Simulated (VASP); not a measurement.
# Ga₃₁N₃₂: zero-field splitting by spin-spin coupling

Ga₃₁N₃₂, defect, 63 atoms in the cell. PBE, spin-spin zero-field splitting; PAW potentials Ga_d, N (PBE set).

Spin moment (muB): 3.

## Input

INCAR.step1:
```
PREC = Accurate
ENCUT = 450
EDIFF = 1E-6
NELM = 200
ALGO = Normal
ISMEAR = 0
SIGMA = 0.01
LREAL = Auto
LASPH = T
LMAXMIX = 4
LORBIT = 11
LWAVE = T
LCHARG = F
GGA = PE
ISYM = 0
ISPIN = 2
MAGMOM = 0.0476 0.0476 0.0476 0.0476 0.0476 0.0476 0.0476 0.0476 0.0476 0.0476 0.0476 0.0476 0.0476 0.0476 0.0476 0.0476 0.0476 0.0476 0.0476 0.0476 0.0476 0.0476 0.0476 0.0476 0.0476 0.0476 0.0476 0.0476 0.0476 0.0476 0.0476 0.0476 0.0476 0.0476 0.0476 0.0476 0.0476 0.0476 0.0476 0.0476 0.0476 0.0476 0.0476 0.0476 0.0476 0.0476 0.0476 0.0476 0.0476 0.0476 0.0476 0.0476 0.0476 0.0476 0.0476 0.0476 0.0476 0.0476 0.0476 0.0476 0.0476 0.0476 0.0476
NBANDS = 306
IBRION = 2
NSW = 80
EDIFFG = -0.01
NUPDOWN = 3
```

INCAR.step2, as INCAR.step1 but for:
```
- LREAL = Auto
- LASPH = T
- LWAVE = T
- LCHARG = F
- ISYM = 0
- IBRION = 2
- NSW = 80
- EDIFFG = -0.01
+ ISYM = 3
+ LASPH = .TRUE.
+ LCHARG = .FALSE.
+ LDMATRIX = .TRUE.
+ LREAL = .FALSE.
+ LWAVE = .FALSE.
+ PRECFOCK = Fast
```

KPOINTS:
```
k-points
0
Gamma
  1 1 1
```

POSCAR.step1:
```
Ga31N32
1.0
    9.1000000000      0.0000000000      0.0000000000
    0.0000000000      9.1000000000      0.0000000000
    0.0000000000      0.0000000000      9.1000000000
Ga N
31 32
Direct
    0.0017076700      0.2503156800      0.2502831800
    0.2484476000      0.0015726900      0.2519858000
    0.2500314000      0.2497585100     -0.0017791800
    0.0009706800      0.0029695400      0.5007880400
    0.0013886900      0.2505957000      0.7489175600
    0.2514688700     -0.0013566800      0.7497685000
    0.2503064300      0.2509702300      0.5004571300
    0.0004250900      0.4991632000     -0.0014168900
    0.0000675600      0.7492195700      0.2485628700
    0.2486088500      0.4994614000      0.2479642000
    0.2485192700      0.7482031500      0.0002002900
    0.0004483300      0.5022056500      0.4983543600
   -0.0007468100      0.7510028700      0.7497617900
    0.2496406600      0.5018782100      0.7496281300
    0.2487294600      0.7485528100      0.5003688900
    0.5003354300     -0.0015073700     -0.0010828500
    0.5005876000      0.2506343600      0.2492931600
    0.7506837500      0.0006284100      0.2480405700
    0.7496570700      0.2504561800     -0.0006297500
    0.4976495300     -0.0003110100      0.5008264800
    0.5017367100      0.2475925500      0.7528717800
    0.7487613900      0.0010516200      0.7513562600
    0.7510802400      0.2501644200      0.4987237200
    0.5006885300      0.4992140300     -0.0027721900
    0.5031086800      0.7507781300      0.2519978900
    0.7489982200      0.5016126400      0.2517471100
    0.7517083000      0.7499767000     -0.0013213900
    0.4998051500      0.4975793700      0.4981296600
    0.5001010300      0.7489105500      0.7498192900
    0.7498802200      0.5021216800      0.7514259600
    0.7499506900      0.7513284600      0.4991431700
    0.1246297800      0.1260002500      0.1236355400
    0.1246934300      0.3735485200      0.3751290900
    0.3767939700      0.1241735200      0.3752482200
    0.3740139300      0.3737367600      0.1236419200
    0.1265986300      0.1275960800      0.6255308200
    0.1242128600      0.3757746100      0.8746326100
    0.3758806600      0.1253197700      0.8753073700
    0.3756673400      0.3743631900      0.6245556400
    0.1231085200      0.6245144300      0.1234370000
    0.1248410100      0.8739476600      0.3751112500
    0.3754980700      0.6234394300      0.3741062900
    0.3739633900      0.8758203200      0.1268751200
    0.1259357500      0.6246160200      0.6266099000
    0.1233361500      0.8766476500      0.8742788900
    0.3719447300      0.6279129700      0.8767340900
    0.3738660600      0.8751857200      0.6247642900
    0.6251123300      0.1233700100      0.1242511100
    0.6255142400      0.3752447200      0.3763178400
    0.8750876400      0.1275815600      0.3742134800
    0.8752849800      0.3728941600      0.1236229300
    0.6264599200      0.1239639500      0.6255831600
    0.6249321200      0.3738521400      0.8746173100
    0.8744349100      0.1244644300      0.8758281400
    0.8757168600      0.3743654700      0.6240031800
    0.6253102600      0.6248900900      0.1261299800
    0.6279179100      0.8759262900      0.3749618300
    0.8748109400      0.6240585800      0.3740036600
    0.8738973500      0.8745655700      0.1245306100
    0.6258172900      0.6245615400      0.6247830200
    0.6236612400      0.8768072300      0.8755571300
    0.8769657900      0.6258757000      0.8766369600
    0.8747269400      0.8757880900      0.6279730800
```

Commands (each step's output is kept before the next begins):
```
cat potpaw_PBE.64/Ga_d/POTCAR potpaw_PBE.64/N/POTCAR > POTCAR
cp INCAR.step1 INCAR
cp POSCAR.step1 POSCAR
mpirun -np 8 vasp_gam > vasp.out
cp CONTCAR POSCAR
rm WAVECAR CHG
cp INCAR.step2 INCAR
mpirun -np 8 vasp_gam > vasp.out
```

## Result

- D (MHz): 4
- D (cm^-1): 0.000
- E (MHz): 1

Limits: The ideal site is cubic, where D and E vanish by symmetry, so these values show only what distortion is left; the spin-orbit part of D isn't included; other total spins weren't compared; the defect repeats every 9.1 Å, so neighbours still act on it.

VASP 6.6.1 took 651 s on 8 cores (AMD EPYC 9R45 (Zen 5)), a shared host.
